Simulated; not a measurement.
**How settings move the G0W0 gap of CaS (CsCl type)**

CaS, CsCl type, relaxed with r2SCAN; one-shot G0W0 without spin-orbit coupling. Values at 0 K without nuclear motion; spin polarisation is off, and the phase may be a hypothetical one.

```cif
data_structure
_symmetry_space_group_name_H-M 'P 1'
_symmetry_Int_Tables_number 1
_cell_length_a 3.4769
_cell_length_b 3.4769
_cell_length_c 3.4769
_cell_angle_alpha 90.000
_cell_angle_beta 90.000
_cell_angle_gamma 90.000
_cell_volume 42.03
loop_
_atom_site_label
_atom_site_type_symbol
_atom_site_fract_x
_atom_site_fract_y
_atom_site_fract_z
_atom_site_occupancy
Ca1 Ca 0.00000 0.00000 0.00000 1
S1 S 0.50000 0.50000 0.50000 1
```

Gaps are read over the mesh points alone. G0W0 values are finite-basis, finite-mesh values.
```csv
start,potentials,frequency model,mesh,empty bands,screening cutoff (eV),Kohn-Sham gap (eV),G0W0 gap (eV),rough cost
PBE,PAW,contour deformation,4×4×4,68,80,1.31,2.50,6 core-seconds
PBE,PAW,contour deformation,4×4×4,158,140,1.31,2.67,19 core-seconds
PBE,PAW,contour deformation,4×4×4,290,210,1.31,2.75,60 core-seconds
HSE06,PAW,contour deformation,4×4×4,158,140,2.25,3.03,60 core-seconds
LDA,PAW,contour deformation,4×4×4,158,140,1.08,2.58,18 core-seconds
r2SCAN,PAW,contour deformation,4×4×4,158,140,1.76,2.91,23 core-seconds
PBE,PAW,Godby-Needs pole,4×4×4,158,140,1.31,2.65,19 core-seconds
PBE,PAW,contour deformation,6×6×6,68,80,1.33,2.57,29 core-seconds
PBE,norm-conserving,contour deformation,4×4×4,158,140,1.31,2.62,30 core-seconds
```

G0W0 moves the gap on the mesh from 1.31 eV (PBE) to 2.75 eV (direct at M). Renormalisation factors Z lie between 0.72 and 0.78.

Raising bands and cutoff together moves the gap by +0.17 eV (80 to 140 eV), then +0.08 eV (140 to 210 eV); the last step is still large, so the basis limit isn't reached. Starting from HSE06 (2.25 eV against PBE's 1.31 eV) gives 3.03 eV, +0.36 eV from G0W0@PBE at the same screening cutoff. Starting from LDA (1.08 eV against PBE's 1.31 eV) gives 2.58 eV, -0.09 eV from G0W0@PBE at the same screening cutoff. Starting from r2SCAN (1.76 eV against PBE's 1.31 eV) gives 2.91 eV, +0.24 eV from G0W0@PBE at the same screening cutoff. The Godby-Needs plasmon pole differs from contour deformation by -0.02 eV. A 6×6×6 mesh in place of 4×4×4 changes the opening over PBE by +0.04 eV (the gap on the mesh by +0.07 eV, the PBE gap by +0.02 eV). Norm-conserving potentials (wave cutoff 925 eV against 420 eV) shift the quasiparticle gap by -0.05 eV and the PBE gap by 0.00 eV. r2SCAN runs take a wave cutoff of 500 eV.

Hardware for the timed runs behind this: 2 threads of Arm Neoverse V1. The hosts were shared, and the program was a development build.
